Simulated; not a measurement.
Computed with DFT PBE, scalar-relativistic, plane waves, PAW. All cells share a 420 eV cutoff and Γ-centred k meshes spaced at most about 0.3 Å⁻¹ (about 0.25 or finer for metals, 2π included). Collinear spin in cells that started with moments and kept them past the coarse steps, no spin elsewhere.

These are static total energies at zero pressure.

Two relaxed structures of V₂MoS₆:

A. (site moments under 0.1 μB)

Space group P-3m1 (No. 164). a = 3.185 Å, b = 3.185 Å, c = 20.219 Å, α = 90.00°, β = 90.00°, γ = 120.00°
```tsv
atom	site	symmetry	x	y	z
V	2d	3m.	0.3333	0.6667	0.3335
Mo	1a	-3m.	0.0000	0.0000	0.0000
S	2c	3m.	0.0000	0.0000	0.7390
S	2d	3m.	0.3333	0.6667	0.0785
S	2d	3m.	0.6667	0.3333	0.4060
```

B. (site moments V 0.8, -0.8 μB)

Space group P-6m2 (No. 187). a = 3.182 Å, b = 3.182 Å, c = 22.408 Å, α = 90.00°, β = 90.00°, γ = 120.00°
| atom | site | symmetry | x | y | z |
| --- | --- | --- | --- | --- | --- |
| V | 2g | 3m. | 0.0000 | 0.0000 | 0.8339 |
| Mo | 1b | -6m2 | 0.0000 | 0.0000 | 0.5000 |
| S | 2h | 3m. | 0.3333 | 0.6667 | 0.9004 |
| S | 2h | 3m. | 0.3333 | 0.6667 | 0.2325 |
| S | 2h | 3m. | 0.3333 | 0.6667 | 0.5697 |

**Question.** Which is lower in energy, and by how much?

**Answer.** B is lower, by 103 meV/atom. A has space group P-3m1 (No. 164), 19.7 Å³/atom and no gap on its mesh; B has space group P-6m2 (No. 187), 21.8 Å³/atom and no gap. Counting S atoms around Mo and V (those within 1.25 times the shortest such distance or 1.15 times the sum of covalent radii), A and B both have V 6, Mo 6. Their magnetic states differ too, which can make part of the margin. Both come from invented guesses.

No dispersion correction is applied, so the spacing and binding between layers, chains or molecules are poorly described (P-3m1, P-6m2), and this can change margins and order among such cells. No Hubbard U is applied to the 3d shell of V. Another magnetic order may lie lower. Cells relaxed within their symmetry can be saddle points.

Run times: of two of the runs behind this (PBE cell relaxation; inputs of 9 atoms), the shorter took 2.5 min of wall time and the longer 4.6 min, on one thread of Intel Xeon Platinum 8488C (Sapphire Rapids). Launch command: `dft run input.yaml --threads 1 --pin off --max-ram 2560MiB --backend cpu --events-out ev --progress --plain --runs-dir out`. The hosts were shared with other jobs. The program was a development build.
